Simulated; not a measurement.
The elements of this relaxed trial crystal are hidden behind letters.

```
lattice vectors (Å)
   3.7709    0.0000    0.0000
   0.0000    3.7709    0.0000
   0.0000    0.0000   10.8301
fractional positions
X 0.0000 0.0000 0.0000
Z 0.5000 0.5000 0.7943
Z 0.5000 0.5000 0.2057
Z 0.0000 0.0000 0.3567
Z 0.5000 0.5000 0.5000
Z 0.0000 0.0000 0.6433
Q 0.5000 0.5000 0.0000
```

All numbers below come from DFT PBE, scalar-relativistic, plane waves, PAW. The final run on the 7-atom cell used 420 eV, a Γ-centred 8×8×4 mesh, 0.10 eV smearing and no spin polarisation.

| Property | Result |
| --- | --- |
| Space group | P4/mmm (No. 123) |
| Conventional cell | a = 3.771 Å, c = 10.830 Å |
| Volume per atom | 22.00 Å³ |
| Density | 6.04 g/cm³ |
| Energy over the elements | −0.62 eV/atom |
| Gap on the 8×8×4 mesh of the 7-atom cell | 0 eV (a metal) |

Energies are uncorrected and count from the elements' standard states at the same level.

Task: X is an s-block element of period 5, Z is a d-block element of period 5 and Q is a p-block element of period 2. Which elements are they?

Result: X = Sr, Z = Zr, Q = O, so the formula is SrZr5O. Density times volume gives a mean mass of 6.04 × 22.00/1.6605 = 80.0 u per atom, and this set has 80.0 u. Sr has 4 O at 2.67 Å, 8 Zr at 3.47 Å, 4 Sr at 3.77 Å and 2 Zr at 3.86 Å; around Zr on a site of symmetry 4mm lie 1 O at 2.23 Å, 5 Zr at 3.13–3.19 Å, 4 Sr at 3.47 Å and 4 Zr at 3.77 Å; O has 2 Zr at 2.23 Å and 4 Sr at 2.67 Å; 2 more sites not described. Other sets within the hints have nearly the same mass, so mass alone doesn't settle it; this one was computed.

A later test with randomly moved atoms came back to the same energy, though modes that don't fit the test's cell weren't probed. Another cell of the same search, in P4/nmm, lies 51 meV/atom lower, so this cell isn't the stable form at this level.

Wall-clock times, where recorded: PBE single point (7 atoms), 41 s; PBE cell relaxation (3 runs, 7 to 14 atoms), 2.4 to 21 min each. They ran on one thread of Intel Xeon at 2.5 GHz (Skylake/Cascade Lake). Launch command: `dft run input.yaml --threads 1 --pin off --max-ram 2560MiB --backend cpu --events-out ev --progress --plain --runs-dir out`. Each time covers all that its run computed. The hosts were shared with other jobs. The program was a development build.
